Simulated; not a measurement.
Level of theory: DFT PBE, scalar-relativistic, plane waves, PAW. Settings: cutoff 420 eV, Γ-centred meshes spaced at most about 0.3 Å⁻¹, and about 0.25 Å⁻¹ or finer for metals (2π included), Gaussian smearing. No spin polarisation.

These are static total energies at zero pressure.

Question: Order these relaxed structures of BeZn₃Te₄ by energy, lowest first, with the energy over the lowest of them.
A.

```
CELL_PARAMETERS angstrom
1.99786 1.15347 13.20700
-1.99786 1.15347 13.20700
0.00000 -2.30693 13.20700
ATOMIC_POSITIONS crystal
Be 0.00000 0.00000 0.00000
Zn 0.25147 0.25147 0.25147
Zn 0.50000 0.50000 0.50000
Zn 0.74853 0.74853 0.74853
Te 0.62987 0.62987 0.62987
Te 0.87618 0.87618 0.87618
Te 0.12382 0.12382 0.12382
Te 0.37013 0.37013 0.37013
```

B.

```
CELL_PARAMETERS angstrom
6.04827 0.00000 0.00000
0.00000 6.04827 0.00000
0.00000 0.00000 6.04827
ATOMIC_POSITIONS crystal
Be 0.50000 0.50000 0.50000
Zn 0.00000 0.00000 0.50000
Zn 0.00000 0.50000 0.00000
Zn 0.50000 0.00000 0.00000
Te 0.26230 0.26230 0.26230
Te 0.26230 0.73770 0.73770
Te 0.73770 0.26230 0.73770
Te 0.73770 0.73770 0.26230
```

Answer: B (0 meV/atom), A (345 meV/atom). Forms: B P-43m; A R-3m. Counting Te atoms around Be and Zn (those within 1.25 times the shortest such distance or 1.15 times the sum of covalent radii, 1.27 where that leaves under three): B has Be 4, Zn 4; A has Be 6, Zn 6. Both come from invented guesses. Shaken at random and relaxed again, B came back. The lowest form computed isn't among them: it has Be and Zn ordered on zinc blende sites, space group I-42m (No. 121), 27.6 Å³/atom and lies 6 meV/atom below the best shown.

Spin–orbit coupling, which can matter for Te, is left out. Cells without such a test can be saddle points. Some candidate types were left out of the draw beforehand, so a known form may be missing.
